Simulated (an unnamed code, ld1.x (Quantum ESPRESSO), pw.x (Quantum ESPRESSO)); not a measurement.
# From atom to crystal: TM potential for silicon (Si)

- Element: silicon (Si)
- Generator: ld1.x (Quantum ESPRESSO) 7.5
- Type: norm-conserving Troullier–Martins (Kleinman–Bylander form)
- Functional: PBE
- Relativity: scalar-relativistic
- Frozen core: [Ne]
- Valence charge: 4
- Reference configuration: 3s2 3p2
- Partial waves: 3p (bound): rc 1.80 bohr; 3d channel at 0.1 Ry: rc 1.85 bohr; 3s (bound): rc 1.85 bohr
- Local potential: the s channel
- Core correction: a·sin(br)/r model core inside 1.35 bohr

Crystal test: diamond Si in pw.x 7.5, no spin, 8³ k-points, Fermi–Dirac smearing 0.01 Ry, cutoffs 50/200 Ry. The reference is all-electron LAPW (unnamed code) with the same functional, mesh and smearing; V0 and B0 come from Birch–Murnaghan fits to the pressures at five volumes. Errors are pseudo minus all-electron; Δ is the rms difference of the E(V) curves that follow from these fits, minima aligned, over ±6 % about the mean V0. Mesh and smearing are coarse, so the numbers serve the comparison and aren't converged zero-temperature values; the lattice is a test structure that the element need not adopt.

```
V (Å³/atom)  P all-electron (GPa)  P pseudo (GPa)
     19.440                  5.01            4.58
     19.951                  2.31            1.92
     20.463                 -0.05           -0.41
     20.975                 -2.12           -2.45
     21.486                 -3.93           -4.24
```

All-electron: a0 = 5.469 Å (V0 = 20.45 Å³/atom), B0 = 88.5 GPa.

Pseudopotential: mean pressure error (GPa): -0.36; a0 (Å): 5.462; a0 error (%): -0.14; B0 error (%): +0.5; Δ (meV/atom): 1.6.

Question: At the middle volume, how do free energy and pressure move when the wave cutoff is lowered (ecutrho kept at four times it)?

Answer:

```json
{"cutoff (Ry)": "22", "shift of F (meV/atom)": "+72.0", "shift of P (GPa)": "-0.41"}
{"cutoff (Ry)": "30", "shift of F (meV/atom)": "+24.0", "shift of P (GPa)": "-0.70"}
{"cutoff (Ry)": "40", "shift of F (meV/atom)": "+1.6", "shift of P (GPa)": "-0.10"}
```

The run at the middle volume (29 k-points, 7 iterations) took about 7.9 s on one core of a shared host (Neoverse-V1, 32 threads, 247 GiB, load 9).
